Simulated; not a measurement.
System: LuN (rock salt type), 2 atoms in the cell.

```
Lu N
1.0
     0.00000    2.38000    2.38000
     2.38000    0.00000    2.38000
     2.38000    2.38000    0.00000
Lu N
1 1
Direct
  0.00000 0.00000 0.00000
  0.50000 0.50000 0.50000
```

Code and potentials: all-electron LAPW. Settings: k-mesh 6×6×6 Γ-centred; Fermi–Dirac smearing of 0.02 eV; no spin polarisation; no spin–orbit coupling.

Plain PBE gives:

| Property | Result |
| --- | --- |
| Pressure | 0.05 GPa |
| Gap on the mesh | none (bands overlap) |

Task: What changes under r²SCAN?

Result: The pressure decreases by 2.50 GPa to -2.45 GPa; gap on the mesh: 0.25 eV.

A gap read on the mesh is an upper bound of this method's gap, since the mesh can miss a band edge. The k-mesh is modest, so these values aren't fully converged in k. Spin–orbit coupling is left out; with heavy elements it can shift the gap and split levels by tenths of an eV. The real crystal is a semiconductor; semilocal functionals such as PBE can close its gap, a known failure.
